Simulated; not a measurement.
**What a trial cell of BaIn2 relaxes into**

Method: DFT PBE, scalar-relativistic, plane waves, PAW. Cutoff 420 eV, Γ-centred k mesh, Gaussian smearing, no spin polarisation in the final step.

The start puts BaIn2 on the cuprite structure type (Pn-3m, No. 224), with Ba in place of O, In in place of Cu, at a guessed volume.

```
CELL_PARAMETERS angstrom
5.94264 0.00000 0.00000
0.00000 5.94264 0.00000
0.00000 0.00000 5.94264
ATOMIC_POSITIONS crystal
Ba 0.00000 0.00000 0.00000
Ba 0.50000 0.50000 0.50000
In 0.25000 0.25000 0.25000
In 0.25000 0.75000 0.75000
In 0.75000 0.75000 0.25000
In 0.75000 0.25000 0.75000
```

Cell and atoms relax at zero pressure; the relaxation can't lower the symmetry of the start. After a coarse first stage the cell is made exact in the group found at 0.06 Å.

The zero of energy is the elements' standard structures at the same level; no fitted shifts are applied.

Task: What does it relax into?

Result: It keeps Pn-3m (No. 224). The result has the cuprite structure. Conventional cell: a = 7.751 Å. Around Ba lie 4 In at 3.36 Å; around In lie 2 Ba at 3.36 Å.

Space group Pn-3m:1 (No. 224). a = 7.751 Å, b = 7.751 Å, c = 7.751 Å, α = 90.00°, β = 90.00°, γ = 90.00°
```tsv
atom	site	symmetry	x	y	z
Ba	2a	-43m	0.0000	0.0000	0.0000
In	4b	.-3m	0.2500	0.2500	0.2500
```

Task: What are its volume, energy, density and gap?

Result: The volume per atom is 77.61 Å³ and the density is 2.62 g/cm³. The energy over the elements is 0.92 eV/atom and the gap on the 6×6×6 mesh is 0 eV (a metal).

The final run used a 6×6×6 mesh on its 6-atom cell and 0.10 eV smearing. For metals, differences of a few meV/atom aren't resolved. A structure relaxed within its symmetry needn't be a true minimum. The steps took about 6 core-minutes in all.